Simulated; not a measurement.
A one-shot G0W0 calculation of InGaN2 as one 4-atom ordering on the wurtzite lattice with the program, at the level G0W0@r2SCAN with 295 empty bands, a screening cutoff of 180 eV and a 6×6×4 mesh. The geometry is the r2SCAN minimum.

```yaml
crystal:
  lattice:
    - [3.3593858867, 0.0, 0.0]
    - [-1.6796929434, 2.909313519, 0.0]
    - [0.0, 0.0, 5.5048038493]
  atoms:
    - { symbol: Ga, position: [0.3333333333, 0.6666666667, 0.0024208226] }
    - { symbol: In, position: [0.6666666667, 0.3333333333, 0.5002698727] }
    - { symbol: "N", position: [0.3333333333, 0.6666666667, 0.351695419] }
    - { symbol: "N", position: [0.6666666667, 0.3333333333, 0.8956138857] }
kpoints:
  mp_grid: { grid: [6, 6, 4] }
hamiltonian:
  xc: r2scan
scf:
  occupations: { method: fixed }
gw:
  n_empty_bands: 295
  ecut_chi: 180
  qp_bands: [v2, c2]
  qp_kpoints: band_edges
  screening: { model: contour_deformation }
```

The output follows, shortened, with numbered blanks.
```
Functional definition: r2SCAN
Crystal: 4 atoms, lattice volume = 53.801 Å³
Basis set: ecut = 500 eV, 1365 PW (Γ)
Bands: 22, of which v1, the nominal top of the filled ones, is band 18 counted from 1 (17 counted from 0)
[1]
preconditioner: auto → Resta (q_TF=auto, 2.552 Å⁻¹)  ε∞=4.4  [insulator: Δε(μ)=0.671 eV  ℏωp=30.4 eV]
SCF 1 converged in 7 iterations: F = -10172.876957 eV  dr2 = 5.83e-8
Free energy (F): -10172.876957 eV
Fermi energy:    9.494623 eV
--- Band table (eV; the first three rows and the last of 24) ---
  k-point 0: bands = […, 2.8228, 8.2540, 8.2540, 9.1818, 9.4946, 9.4946, 10.1613, 13.2987, 17.6183, 19.2240]
  k-point 1: bands = […, 3.6967, 7.6555, 8.3604, 8.3604, 9.3774, 9.3774, 11.4891, 13.2810, 17.1924, 19.2343]
  k-point 2: bands = […, 5.3487, 5.8428, 8.4995, 8.4995, 9.2273, 9.2273, 12.4932, 13.1165, 16.6797, 18.7692]
  k-point 23: bands = […, 3.3678, 4.1257, 5.3637, 5.9486, 7.6425, 8.2143, 15.3854, 15.4563, 15.8198, 17.1569]
--- G₀W₀: contour deformation, 8 samples at zero and on the imaginary axis and 2 off it, 144 q-points, 295 empty bands' worth ---
    ik  band        ε_KS         Σx   Σc(E_QP)       V_xc       Z   E_QP_lin       E_QP  E_QP is
     0    17      9.4946   -23.0460     2.7934   -19.9558  0.7149     9.1891     9.1979  root
     0    18      9.4946   -23.0460     2.7934   -19.9558  0.7149     9.1891     9.1979  root
     0    19     10.1613   -11.2396    -3.4089   -14.8380  0.7524    10.3538    10.3508  root
     0    20     13.2987    -9.6644    -4.4848   -14.3785  0.7538    13.5329    13.5279  root
     1    17      9.3774   -22.9355     2.8531   -19.7732  0.7143     9.0585     9.0683  root
     1    18      9.3774   -22.9355     2.8531   -19.7732  0.7143     9.0585     9.0683  root
     1    19     11.4891   -12.4083    -3.3114   -15.9642  0.7403    11.7392    11.7336  root
     1    20     13.2810    -9.8284    -4.4611   -14.5435  0.7492    13.5411    13.5348  root
     2    17      9.2273   -22.7699     2.9325   -19.5126  0.7135     8.8914     8.9026  root
     2    18      9.2273   -22.7699     2.9325   -19.5126  0.7135     8.8914     8.9026  root
     2    19     12.4932   -10.7733    -4.0884   -15.1649  0.7405    12.8060    12.7965  root
     2    20     13.1165   -10.9566    -4.2298   -15.4845  0.7377    13.4239    13.4146  root
     3    17      9.0405   -22.6165     2.7580   -19.5405  0.7144     8.7120     8.7224  root
     3    18      9.2736   -22.8918     2.8653   -19.7108  0.7140     8.9476     8.9579  root
     3    19     11.8000   -12.1808    -3.4136   -15.8513  0.7393    12.0630    12.0569  root
     3    20     14.4476    -9.9835    -4.7214   -15.0099  0.7414    14.7623    14.7525  root
     4    17      8.8106   -22.3625     2.8796   -19.1370  0.7131     8.4517     8.4648  root
     4    18      9.1064   -22.7161     2.9299   -19.4556  0.7132     8.7642     8.7758  root
     4    19     12.4730   -11.8474    -3.7525   -15.8969  0.7348    12.7788    12.7699  root
     4    20     14.3421   -10.1132    -4.7139   -15.1520  0.7377    14.6785    14.6670  root
     5    17      8.2475   -21.6937     3.0713   -18.2204  0.7085     7.8255     7.8455  root
     5    18      8.9030  [2]
     5    19     13.1972   -10.8641    -4.2363   -15.4254  0.7302    13.5336    13.5222  root
     5    20     14.0394  [3]
     6    17      8.6857  [4]
     6    18      9.1215   -22.7507     2.9215   -19.4979  0.7134     8.7785     8.7902  root
     6    19     12.2892   -11.5527    -3.7332   -15.5663  0.7379    12.5773    12.5696  root
     6    20     14.4020   -10.1815    -4.7021   -15.2077  0.7362    14.7375    14.7261  root
     7    17      8.1900   -21.6772     2.9613   -18.3304  0.7104     7.7869     7.8045  root
     7    18      8.8066   -22.4873     2.9986   -19.1392  0.7121     8.4436     8.4571  root
     7    19     13.3386   -10.3809    -4.2790   -14.9461  0.7376    13.6330    13.6247  root
     7    20     14.9853    -8.8136    -4.6998   -13.7052  0.7497    15.1804    15.1771  root
     8    17      8.3220   -21.9370     2.9967   -18.5718  0.7100     7.9381     7.9535  root
     8    18      8.5770   -22.2496     3.0665   -18.8166  0.7104     8.1952     8.2105  root
     8    19     13.4705    -9.5095    -4.3565   -14.0845  0.7444    13.6933    13.6889  root
     8    20     14.7762    -9.2359    -4.6347   -14.0927  0.7399    15.0030    14.9983  root
  […]
```

The points are ik 0 = (0, 0, 0) (Γ), ik 1 = (0, 0, 1/4), ik 2 = (0, 0, -1/2), ik 3 = (0, 1/6, 0), ik 4 = (0, 1/6, 1/4), ik 5 = (0, 1/6, -1/2), ik 6 = (0, 1/6, -1/4), ik 7 = (0, 1/3, 0), ik 8 = (0, 1/3, 1/4), ik 9 = (0, 1/3, -1/2), ik 10 = (0, 1/3, -1/4), ik 11 = (0, -1/2, 0); band 18 is the last filled one.

Question: Fill in the blanks. They hold quasiparticle rows, the symmetry found.

Answer:
```
[1]
Symmetry: 6 space group operations
Space group: P3m1 (ITA 156)
[2]
     5    18      8.9030   -22.5084     3.0168   -19.1402  0.7121     8.5379     8.5516  root
[3]
     5    20     14.0394   -10.8447    -4.5008   -15.6870  0.7325    14.3937    14.3809  root
[4]
     6    17      8.6857   -22.2429     2.9028   -18.9877  0.7123     8.3195     8.3333  root
```
The trailing digits, and the zero of the energies, depend on the potentials and thresholds.

The quasiparticle gap on this mesh is 1.15 eV (direct at Γ), against 0.67 eV from r2SCAN: +0.48 eV. Renormalisation factors Z lie between 0.69 and 0.76. G0W0 here is at a finite number of bands, screening cutoff and k mesh, not at the basis limit.

It took 32 s on 1 × NVIDIA H100 80GB HBM3 with 2 threads of AMD EPYC 7R13 Processor (Zen 3) (shared host), load about 1.1 per core; peak host memory 2 GiB.

(Calculated; spin-unpolarised; the phase may be known or hypothetical.)

The runs are scalar-relativistic, without spin-orbit coupling.

For so narrow a gap this mesh doesn't settle the screening, and the bands and cutoff are finite.

With a shallow d shell on the cation, G0W0 converges slowly in bands and cutoff, so these values are in doubt.
